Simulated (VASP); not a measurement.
# PbO: on-the-fly training of a machine-learned force field

PbO, P4/nmm (no. 129), 72 atoms in the cell. PBE with D3(BJ), machine-learned force field (on-the-fly training); PAW potentials Pb, O (PBE set).

Atoms in the training cell: 72; Temperature the field is meant for (K): 300; Ensemble of the training: NpT, Langevin, temperature ramp.

## Input

INCAR:
```
SYSTEM = PbO
PREC     = Normal         ! precision mode
ENCUT    = 520            ! plane-wave cutoff, eV
EDIFF    = 1E-6           ! SCF threshold, eV
ISMEAR   = 0              ! smearing method
SIGMA    = 0.05           ! smearing width, eV
ALGO     = Normal         ! electronic algorithm
LREAL    = Auto         
LASPH    = .TRUE.         ! aspherical terms in the spheres
NELM     = 80             ! most SCF steps
NELMIN   = 4            
LWAVE    = .FALSE.        ! write WAVECAR
LCHARG   = .FALSE.        ! write CHGCAR
GGA      = PE             ! functional
IVDW     = 12             ! dispersion correction
NCORE    = 4            
IBRION   = 0              ! ionic algorithm
NSW      = 6000           ! ionic steps
POTIM    = 1.5            ! step
TEBEG    = 90           
TEEND    = 390          
ISYM     = 0            
MDALGO   = 3            
LANGEVIN_GAMMA= 10 10        
ISIF     = 3              ! what is computed and relaxed
RANDOM_SEED= 143378 0 0   
LANGEVIN_GAMMA_L= 5            
PMASS    = 100          
ML_LMLFF = .TRUE.       
ML_MODE  = train        
NWRITE   = 0            
ML_MCONF = 600          
ML_MB    = 1200          
```

KPOINTS:
```
k-points
0
Monkhorst-Pack
  1 1 2
```

POSCAR:
```
PbO
1.0
   11.970000000000      0.000000000000      0.000000000000
    0.000000000000     11.970000000000      0.000000000000
    0.000000000000      0.000000000000     10.020000000000
Pb O
36 36
Direct
    0.162646960308     -0.006638390956      0.378512804658
    0.168774161628      0.005694468835      0.880656924547
    0.163896504692      0.329399597183      0.384483507609
    0.174861067918      0.334700595334      0.872614798419
    0.161863332337      0.674686812510      0.381214864913
    0.157984286537      0.666247136911      0.873034575009
    0.496845673714     -0.002446144478      0.375728662445
    0.502773826919     -0.000316220411      0.876470471509
    0.502053322439      0.337493009025      0.370161536698
    0.498713132199      0.328417306453      0.878963142366
    0.493536748137      0.666770377948      0.379773139275
    0.498474497489      0.661413902263      0.877627602812
    0.827863012991     -0.006793026297      0.381346022350
    0.827772681982      0.005866145871      0.884290944047
    0.823319214541      0.334697387783      0.373402894446
    0.833499033652      0.333552040030      0.868093234801
    0.832163295587      0.665384511154      0.385760482227
    0.827411294162      0.670366124835      0.873419324772
   -0.001660605978      0.162453768613      0.128675037658
    0.002848185964      0.178855802053      0.623843810653
    0.004235552550      0.504213949254      0.116367595593
   -0.000351019783      0.506768866505      0.617625444520
    0.000946363565      0.833226950040      0.123648002951
   -0.001829116501      0.832569614559      0.621451385800
    0.333849740009      0.162330963711      0.125363970318
    0.326824655564      0.160646037383      0.612320408415
    0.338180312142      0.498192439254      0.114185410907
    0.327638990472      0.502110933020      0.613683588847
    0.326957001420      0.836410992761      0.112834085466
    0.331717101968      0.833299440867      0.617333321156
    0.666395519023      0.173377310806      0.116904825434
    0.660354350114      0.157459921311      0.618773855588
    0.664900967400      0.501328776476      0.117220092266
    0.664267476409      0.496384382216      0.616887666034
    0.667469808085      0.831426803339      0.120601448221
    0.676196427101      0.835734928041      0.610562336255
    0.175356038056      0.168410077076     -0.005637205308
    0.171213278017      0.166755166003      0.496316056688
    0.163491183364      0.495020392029      0.000288137629
    0.172024143862      0.498370666171      0.502519904940
    0.176068401305      0.827245159701      0.001542049844
    0.165130642004      0.828023778915      0.493857202399
    0.499923382741      0.168841420641     -0.003183172579
    0.500272634308      0.170286760206      0.501775815850
    0.504354236540      0.502312759941      0.002922189675
    0.509156060476      0.503123668540      0.500775276242
    0.503558615556      0.828726197082     -0.002022184346
    0.503976044382      0.836495171396      0.509271626891
    0.833385829686      0.159336702838      0.011660161263
    0.838811492751      0.161359712146      0.508238465090
    0.833495753344      0.490907625214     -0.002517089350
    0.830782436889      0.507974176242      0.495257073680
    0.832062068436      0.831946061085     -0.002269297982
    0.828751508433      0.834431513295      0.506447932014
    0.003127707525     -0.004649118376     -0.006885124294
    0.000596358665     -0.003541755206      0.496226553001
   -0.008419521698      0.343110233564      0.005488737440
   -0.004881741012      0.337885765715      0.508038844945
   -0.011977711026      0.663915063765     -0.002323192923
    0.003249395841      0.666057817465      0.498620171642
    0.333040744884      0.009289853172      0.012934014789
    0.330702624343     -0.004642827034      0.516123072739
    0.328422332632      0.330459137722      0.000219050954
    0.335755620238      0.338491406230      0.502341180968
    0.328960485823      0.669204923975      0.001496512454
    0.342741448550      0.666591479742      0.491994174252
    0.661428471640      0.007268937639     -0.003234318605
    0.656117964895     -0.002910775466      0.500000090418
    0.672625717720      0.328248279979      0.003992115724
    0.670653128352      0.329827627494      0.498876708351
    0.675536091444      0.675290650393      0.005122886257
    0.668330558226      0.672372479336      0.499157621044
```

Commands:
```
cat potpaw_PBE.64/Pb/POTCAR potpaw_PBE.64/O/POTCAR > POTCAR
# POSCAR: the crystal's sites, moved at random by about 0.06 A along each axis
mpirun -np 8 vasp_std > vasp.out
cp ML_ABN ../ML_AB.train
cp ML_FFN ../ML_FF.train
```

## Result

- MD steps with a DFT calculation: 220
- MD steps: 6000
- Force error on the training data while learning (meV/Å): 18.9
- Energy error on the training data while learning (meV/atom): 0.127
- Last threshold of the force error (eV/Å): 0.0099

Errors on the training data as learning went on:

| MD step | Energy (meV/atom) | Forces (meV/Å) | Stress (kbar) |
|---|---|---|---|
| 1 | 1.352 | 44.9 | 60.21 |
| 5 | 0.024 | 30.7 | 0.04 |
| 10 | 0.021 | 18.9 | 0.09 |
| 14 | 0.031 | 16.1 | 0.08 |
| 230 | 0.105 | 14.3 | 0.15 |
| 1108 | 0.099 | 15.3 | 0.14 |
| 1630 | 0.080 | 15.8 | 0.15 |
| 2089 | 0.084 | 16.4 | 0.17 |
| 2373 | 0.098 | 16.9 | 0.17 |
| 3271 | 0.116 | 17.1 | 0.19 |
| 3543 | 0.125 | 17.5 | 0.18 |
| 4292 | 0.124 | 17.8 | 0.17 |
| 5050 | 0.115 | 18.5 | 0.18 |
| 6000 | 0.127 | 18.9 | 0.18 |

DFT calculations in each fifth of the run: 59, 56, 47, 24, 34.

ML_LOGFILE:
```
ML_LOGFILE 0.2.5

* MEMORY INFORMATION ********************

Estimated memory consumption for ML force field generation (MB):

Persistent allocations for force field  :    444.2
|
|-- CMAT for basis  :     31.0
|-- SINV for basis  :      7.8
|-- FMAT for basis  :    376.8
|-- DESC for basis  :      3.4
|-- DESC product matrix  :      4.0

Persistent allocations for ab initio data     :      3.6
|
|-- Ab initio data  :      3.5
|-- Ab initio data (new)  :      0.2

Temporary allocations for sparsification  :    190.5
|
|-- SVD matrices  :    190.4

Other temporary allocations  :     24.0
|
|-- Descriptors  :      4.7
|-- Regression  :     13.6
|-- Prediction  :      5.7

Total memory consumption  :    669.9

********************

* MACHINE LEARNING SETTINGS ********************

General settings
------------------------------------------------------------
Machine learning operation mode in strings (supertag)  :         train (I) ML_MODE
Machine learning operation mode  :             0     ML_ISTART
Machine learning force field type  :        kernel     ML_TYPE
Controls the verbosity of the output at each MD step when machine learning is used  :             1     ML_OUTPUT_MODE
[... 436 lines left out ...]

Program part                                         system clock (sec)       cpu time (sec)
---------------------------------------------------|--------------------|-------------------
Setup (file I/O, parameters,...)                   |              0.648 |              0.628
Descriptor and design matrix                       |             88.792 |             88.146
Sparsification of configurations                   |              6.597 |              6.550
Regression                                         |             12.352 |             12.278
Prediction                                         |            267.266 |            265.729
---------------------------------------------------|--------------------|-------------------
TOTAL                                              |            375.653 |            373.332

********************
```

Limits: These errors are on the data that the field was fitted to, not on fresh structures.

VASP 6.6.1 took 7013 s on 8 cores (AMD EPYC 9R45 (Zen 5)), a shared host.
